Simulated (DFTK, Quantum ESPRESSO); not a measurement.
This is a calculation of AgAu for Quantum ESPRESSO 7.5. 

pw.in

```
&CONTROL
  calculation = 'scf'
  prefix = 'pwscf'
  outdir = './tmp'
  pseudo_dir = './pseudo'
  tprnfor = .true.
  tstress = .true.
  disk_io = 'nowf'
/
&SYSTEM
  ibrav = 0
  nat = 2
  ntyp = 2
  ecutwfc = 60
  nbnd = 27
  occupations = 'smearing'
  smearing = 'fd'
  degauss = 0.00367493
/
&ELECTRONS
  conv_thr = 4d-10
  electron_maxstep = 120
  mixing_beta = 0.5
/
ATOMIC_SPECIES
Ag   107.8682 Ag_ONCV_PBE-1.0.oncvpsp.upf
Au   196.9666 Au_ONCV_PBE-1.0.oncvpsp.upf
CELL_PARAMETERS angstrom
   3.0573803200    0.0000000000    0.0000000000
   0.0000000000    3.0573803200    0.0000000000
   0.0000000000    0.0000000000    4.2952929800
ATOMIC_POSITIONS crystal
Ag     0.0000000000    0.0000000000    0.0000000000
Au     0.5000000000    0.5000000000    0.5000000000
K_POINTS automatic
9 9 6 0 0 0
```

Potentials or basis: SSSP 1.3 efficiency PBE.

The run is started by

```sh
$ OMP_NUM_THREADS=1 pw.x -in pw.in > pw.out
```

Question: Translate it to DFTK 0.8.2. Potentials or basis there: PseudoDojo SR PBE 0.4.1 standard (PBE), cutoff 1116 eV.

Answer: As run (cutoffs and basis follow the program's own potentials, and thresholds, step limits or extra output files can differ):

File run.jl:

```julia
using DFTK
using PseudoPotentialData
using Unitful, UnitfulAtomic
using LinearAlgebra, Printf
include("save.jl")
disable_threading()

# lattice vectors are the columns
lattice = austrip(1u"Å") * [    3.05738032            0.0            0.0;
                      0.0     3.05738032            0.0;
                      0.0            0.0     4.29529298]
symbols   = [:Ag, :Au]
positions = [[0.0, 0.0, 0.0],
             [0.5, 0.5, 0.5]]
pseudopotentials = PseudoFamily("dojo.nc.sr.pbe.v0_4_1.standard.upf")
elements = Dict(s => ElementPsp(s, pseudopotentials) for s in unique(symbols))
atoms    = [elements[s] for s in symbols]

build_model(lattice, positions; symmetries=true) =
    model_DFT(lattice, atoms, positions;
              functionals=PBE(),
              temperature=austrip(0.05u"eV"),
              smearing=Smearing.FermiDirac(),
              symmetries)
Ecut  = 41.0  # hartree
kgrid = [9, 9, 6]
tol   = 1e-6
to_GPa = ustrip(uconvert(u"GPa", 1u"hartree/bohr^3"))

model = build_model(lattice, positions)
basis = PlaneWaveBasis(model; Ecut, kgrid)
display(basis)
scfres = self_consistent_field(basis;
                               tol,
                               nbandsalg=AdaptiveBands(model; n_bands_converge=24))
display(scfres.energies)
@printf "Fermi level: %.6f eV\n" ustrip(auconvert(u"eV", something(scfres.εF, NaN)))
forces = compute_forces_cart(scfres)
println("Forces (eV/Å)")
for (s, f) in zip(symbols, forces)
    @printf "%-3s %12.6f %12.6f %12.6f\n" s ustrip.(auconvert.(u"eV/Å", f))...
end
stress = compute_stresses_cart(scfres)
println("Stress (GPa)")
display(round.(stress * to_GPa; digits=4))
println("Levels at the first k-point (eV): ", round.(ustrip.(auconvert.(u"eV", scfres.eigenvalues[1][1:scfres.n_bands_converge])); digits=4))
save_scf!(scfres; forces, stress)
```

Potentials or basis: dojo.nc.sr.pbe.v0_4_1.standard.upf (PBE).

Command:

```sh
$ julia --threads=1 run.jl  # save.jl only writes the numbers to a file and isn't shown; printed stress counts tension as positive
```

Both were run:

|  | Quantum ESPRESSO | DFTK |
| --- | --- | --- |
| Pressure | -9.8 GPa | -9.7 GPa |

Pressure is positive in compression.

Wall-clock times with 2 atoms in the input: PBE single point in Quantum ESPRESSO, 24 s on one thread of AMD EPYC 9R14 (Zen 4). The hosts were shared, so the times are rough.
